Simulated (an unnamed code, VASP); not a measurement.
## One calculation of Hf2S, two programs

```
Hf S
1.0
     3.85433    0.00000    0.00000
     0.00000    3.85433    0.00000
     0.00000    0.00000    7.28849
Hf S
4 2
Direct
  0.00000 0.00000 0.00000
  0.50000 0.50000 0.00000
  0.00000 0.50000 0.36397
  0.50000 0.00000 0.63603
  0.00000 0.50000 0.73000
  0.50000 0.00000 0.27000
```

Alike in both runs: functional PBE; k mesh 4 × 4 × 4; occupations gaussian, width 0.1 eV; no spin polarisation.

The unnamed code relaxed the structure, and its values are those at the end. VASP's run is a single point on that final structure, the one shown.

```csv
,VASP,unnamed code
version,VASP 6.6.1,unnamed code
potentials or method,"VASP PAW PBE potentials, release 64 (Hf_pv, S)","scalar-relativistic, plane waves, PAW"
plane-wave cutoff (eV),520,420
valence electrons in the cell,52,116
```

VASP gave:

```
gap on the k mesh at the Fermi level (eV) : none
pressure (GPa)                            : -0.6
rms of the force components (eV/Å)        : 0.010
```

What did the unnamed code give for the same quantities?

gap on the k mesh at the Fermi level (eV): none; pressure (GPa): 0.0; rms of the force components (eV/Å): 0.011.

A gap of «none» marks a metal or a gap that the smearing closes. The functional is the same, so the differences come from potentials, cutoffs and numerics. The two sets of potentials don't hold the same shells in valence.

Caveats: the k mesh is coarse (spacing up to 0.41 Å⁻¹), so the values aren't converged. Spin-orbit coupling is left out, which matters for the levels of Hf.

How long it took:

- unnamed code: 95 s of wall time on 1 thread of an Intel Xeon Platinum 8375C (Ice Lake), started by `dft run input.yaml --threads 1 --pin off --max-ram 2560MiB --backend cpu --events-out ev --progress --plain --runs-dir out`.

Each run was timed once on a shared host, so it is rough. The unnamed code's time covers its whole relaxation, of 8 steps. The unnamed code was a development build.
